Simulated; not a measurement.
Computed with an electronic-structure code, DFT PBE, scalar-relativistic, plane waves, PAW. All cells share a 420 eV cutoff and Γ-centred k meshes spaced at most about 0.3 Å⁻¹ (about 0.25 or finer for metals, 2π included). Spin is collinear in cells that carry moments; the others ran without spin or lost their moments.

All energies are static (0 K, no zero-point motion).

Two relaxed structures of TiBeF₄:

1. (parallel moments up to 1.0 μB)

```
Be Ti F
1.0
     5.36931    0.00000    0.00000
     0.00000    2.70847    0.00000
    -1.29093    0.00000    5.21239
Be Ti F
1 1 4
Cartesian
  -0.6455 1.3542 2.6062
  0.0000 0.0000 0.0000
  0.4207 0.0000 2.0720
  3.6577 0.0000 3.1404
  0.0129 1.3542 4.2202
  4.0654 1.3542 0.9922
```

2. (no moments)

```
Ti Be F
1.0
     5.10553    0.00000    0.00000
    -0.84844    5.14122    0.00000
    -0.57910   -0.71292    5.23392
Ti Be F
2 2 8
Direct
  0.00294 0.00550 0.04460
  0.00308 0.00674 0.48339
  0.44315 0.60731 0.68559
  0.60536 0.45885 0.18752
  0.24564 0.79972 0.74009
  0.17313 0.77600 0.24946
  0.78578 0.14021 0.75467
  0.81430 0.28085 0.25237
  0.65841 0.63786 0.95048
  0.63811 0.66413 0.45530
  0.33313 0.29388 0.09795
  0.29698 0.32895 0.59858
```

Question: Which form is favoured at zero pressure, and by what margin per atom?

Answer: Cell 2 is lower, by 156 meV/atom. Cell 1 has space group P2/m (No. 10), 12.6 Å³/atom and no gap on its mesh; cell 2 has space group P1 (No. 1), 11.4 Å³/atom and a gap of 0.70 eV. Counting F atoms around Be and Ti (those within 1.25 times the shortest such distance or 1.15 times the sum of covalent radii; a plus sign parts nearer from farther groups; a slash parts the counts of unlike sites), cell 1 has Ti 6, Be 6 and cell 2 has Ti 4+2/6, Be 4. Their magnetic states differ too. In cell 1, Be is surrounded by 6 F at 1.74–1.80 Å; Ti is surrounded by 6 F at 2.11–2.13 Å and 2 Ti at 2.71 Å; around F on its first site lie 2 Be at 1.80 Å and 1 Ti at 2.11 Å; 1 more site not described. In cell 2, Ti on its first site has 4 F at 1.95–2.13 Å, 1 Ti at 2.33 Å and 2 F at 2.35–2.40 Å; around Be on its first site lie 2 F at 1.51–1.56 Å and 2 F at 1.66–1.68 Å; around F on its first site lie 1 Be at 1.56 Å, 1 Ti at 2.23 Å and 1 Ti at 2.40 Å; 9 more sites not described. Origin: cell 1, invented; cell 2, invented, then shaken at random and relaxed again.

Weakly bound directions are ill-defined at this level, which has no dispersion term (P2/m), and this can change margins and order among such cells. Kohn–Sham gaps at this level usually fall short of measured ones. In such compounds of Ti a zero gap at this level may well be an artefact, since no Hubbard U is applied. Another magnetic order may lie lower. Cells relaxed within their symmetry can be saddle points.
